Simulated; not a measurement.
The elements of this relaxed trial crystal are hidden behind letters.

```
lattice vectors (Å)
   8.2826    0.0000    0.0000
  -4.1413    7.1730    0.0000
   0.0000    0.0000    6.8240
fractional positions
X 0.3333 0.6667 0.5634
X 0.6667 0.3333 0.0634
Z 0.6796 0.8398 0.4310
Z 0.1602 0.8398 0.4310
Z 0.1602 0.3204 0.4310
Z 0.6667 0.3333 0.4557
Z 0.8357 0.6714 0.5627
Z 0.3286 0.1643 0.5627
Z 0.8357 0.1643 0.5627
Z 0.8398 0.6796 0.9310
Z 0.3204 0.1602 0.9310
Z 0.8398 0.1602 0.9310
Z 0.3333 0.6667 0.9557
Z 0.6714 0.8357 0.0627
Z 0.1643 0.8357 0.0627
Z 0.1643 0.3286 0.0627
```

Computed with an electronic-structure code, DFT PBE, scalar-relativistic, plane waves, PAW. Plane waves to 420 eV, a 6×6×6 mesh through Γ for the 16-atom cell and 0.10 eV Gaussian smearing; no spin polarisation.

| Item | Value |
| --- | --- |
| Space group | P6_3mc (No. 186) |
| Conventional cell | a = 8.283 Å, c = 6.824 Å |
| Volume per atom | 25.34 Å³ |
| Density | 5.14 g/cm³ |
| Energy over the elements | +0.04 eV/atom |
| Gap on the 6×6×6 mesh of the 16-atom cell | 0 eV (the bands overlap slightly) |

Energies are uncorrected and count from the elements' standard states at the same level.

**Question.** X is a p-block element of period 5 and Z is a p-block element of period 4. Which elements are they?

**Answer.** X = Sn, Z = Ge, so the formula is SnGe7. Density times volume gives a mean mass of 5.14 × 25.34/1.6605 = 78.4 u per atom, and this set has 78.4 u. Among the elements that the hints allow, noble gases aside, only these give it. Sn is surrounded by 4 Ge at 2.64–2.68 Å; Ge on a site of symmetry m is surrounded by 3 Ge at 2.50–2.51 Å and 1 Sn at 2.64 Å; Ge on a site of symmetry 3m is surrounded by 3 Ge at 2.53 Å and 1 Sn at 2.68 Å; 1 more site not described.

The zero gap may come from the functional, which often closes small gaps. A structure relaxed within its symmetry needn't be a true minimum.

Timing: of two of the runs behind this (PBE cell relaxation; inputs of 16 atoms), the shorter took 2.8 min of wall time and the longer 10 min, on one thread of Intel Xeon at 2.7 GHz. Launch command: `dft run input.yaml --threads 1 --pin off --max-ram 2560MiB --backend cpu --events-out ev --progress --plain --runs-dir out`. The hosts were shared, and the program was a development build.
